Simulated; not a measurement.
Ag started on a Si site in β-Si3N4, 42 atoms, charge −1 (first site at 0.232, 0.406, 0.417 in fractions of the cell)

All numbers come from an electronic-structure code (PAW, plane waves, no spin–orbit coupling) at the single k point (¼, ¼, ¼) without its symmetry partners. The atoms were relaxed with PBEsol in a fixed cell; other functionals are single points on those atoms unless said otherwise. The valence top and gap of the host come from its small cell on a dense mesh, with the band extrema sought between the mesh points, lined up by the mean potential, PBEsol gap 4.19 eV, r²SCAN gap 4.98 eV. The charge correction uses an assumed dielectric constant of 8.

Cell: a = 7.625 Å, b = 7.625 Å, c = 8.731 Å, α = 90.00°, β = 90.00°, γ = 120.00°.

Nearest atoms after relaxation, from the placed atom (for vacancies from the middle of the vacant sites): N at 1.95 Å, N at 1.97 Å, N at 2.13 Å, N at 2.17 Å, Si at 2.70 Å, N at 2.75 Å, Si at 2.84 Å, N at 2.88 Å.

Chemical potentials μ are those of reference phases of the elements at zero temperature by the same functional (the usual solids, diamond for C, grey Sn, and the molecules H2, N2, O2, F2, Cl2, Br2 and S8).

| functional | E(defect) − E(host) − Σ nμ + q·E_VBM (eV) | monopole (eV) | alignment (eV) | formation energy at E_F = VBM (eV) | moment (μB) | wall time, shared host |
| --- | --- | --- | --- | --- | --- | --- |
| PBEsol | 10.53 | 0.33 | -0.33 | 10.53 | 0.0 | 51 s on 8 threads of Platinum 8375C (relaxation) |
| r²SCAN | 11.29 | 0.33 | -0.32 | 11.30 | 0.0 | 24 s on 8 threads of Platinum 8375C |

r²SCAN one-electron levels near the gap (the ten most localised at most), from the host's valence top, not corrected for the charge's images:

| level (eV) | spin | filling | atoms sharing it | element of the atom with most weight |
| --- | --- | --- | --- | --- |
| 0.01 | up | 1.00 | 8.7 | N |
| 0.01 | down | 1.00 | 8.7 | N |
| 0.27 | up | 1.00 | 7.5 | N |
| 0.27 | down | 1.00 | 7.5 | N |
| 1.07 | up | 0.00 | 6.7 | Ag |
| 1.07 | down | 0.00 | 6.7 | Ag |

PBEsol tends to spread a hole over several anions where a hybrid would trap it on one, and single points on PBEsol atoms lack that distortion.

All elements are taken at their own reference at once; growth conditions shift these energies, within the limits that competing phases set.

One k point and a cell of this size can leave errors of several tenths of an eV in such numbers.
